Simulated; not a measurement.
BaZrO2: rattling a relaxed structure

It was reached by relaxing an invented guess, and it needn't be the stable form of this composition.

Theory: DFT PBE, scalar-relativistic, plane waves, PAW. Settings: cutoff 420 eV, Γ-centred mesh 12×12×12 on the computed 4-atom cell, Gaussian smearing of 0.10 eV; no spin polarisation.

The cell below (4 atoms, space group P4/mmm (No. 123)) is relaxed within its symmetry.

```
Ba Zr O
1.0
     4.25466    0.00000    0.00000
     0.00000    4.25466    0.00000
     0.00000    0.00000    3.94802
Ba Zr O
1 1 2
Direct
  0.50000 0.50000 0.50000
  0.00000 0.00000 0.00000
  0.50000 0.00000 0.00000
  0.00000 0.50000 0.00000
```

For the test a repeat of it with 8 atoms (edges 3.95, 4.25, 8.51 Å) was strained at random (σ = 1.5 % a component), the atoms were moved at random (σ = 0.15 Å), and all was relaxed again on a coarse 6×6×4 mesh (in the run’s order of axes) with 0.20 eV smearing, with no symmetry imposed.

Q: What happens?

A: It returns, within 1 meV/atom of the unmoved cell on that mesh and with the same symmetry when read at 0.1 Å. No instability shows in this cell; modes of other wave vectors, which need another repeat, aren't tested.

Wall-clock times, where recorded: PBE single point (8 atoms), 20 s; PBE cell relaxation (2 runs, 4 to 8 atoms), 1.7 to 6.6 min each. They ran on one thread of Arm Neoverse V1. The times give a sense of scale, and aren't a controlled comparison. The hosts were shared with other jobs. The program was a development build.
